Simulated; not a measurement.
Input and command of a plane-wave DFT calculation:

```yaml
crystal:
  lattice:
    - [5.4197572724, 0.0, 0.0]
    - [0.0, 5.4197572724, 0.0]
    - [0.0, 0.0, 5.4197572724]
  atoms:
    - { symbol: "Y", position: [0.0, 0.0, 0.0] }
    - { symbol: "Y", position: [0.5, 0.5, 0.5] }
    - { symbol: Al, position: [0.0, 0.5, 0.25] }
    - { symbol: Al, position: [0.0, 0.5, 0.75] }
    - { symbol: Al, position: [0.25, 0.0, 0.5] }
    - { symbol: Al, position: [0.75, 0.0, 0.5] }
    - { symbol: Al, position: [0.5, 0.75, 0.0] }
    - { symbol: Al, position: [0.5, 0.25, 0.0] }
basis:
  ecutwfc: 420
kpoints:
  mp_grid: { grid: [8, 8, 8] }
hamiltonian:
  xc: pbe
scf:
  occupations: { method: gaussian, width: 0.1 }
output:
  forces: true
  stress: true
  eigenvalues: true
relax:
  adjacent_minimum: "off"
  f_tol: 0.01
  max_steps: 80
  cell: { stress_tol: 0.05 }
```

```bash
dft run input.yaml --threads 1 --pin off --max-ram 2560MiB --backend cpu --events-out ev --progress --plain --runs-dir out
```

Processor: Intel(R) Xeon(R) 6975P-C (Granite Rapids), 1 thread, on a host shared with other jobs.

How long does it run, and how much memory does it take?

About 22 s on 1 thread of Intel(R) Xeon(R) 6975P-C (Granite Rapids), with other jobs on the host, peak memory 0.53 GiB. It solves 28 bands at 35 k points (the mesh reduced by the symmetry that the task leaves, which can be less than the crystal's) with about 3239 plane waves (on the last cell), in 25 SCF iterations over 5 ionic steps.
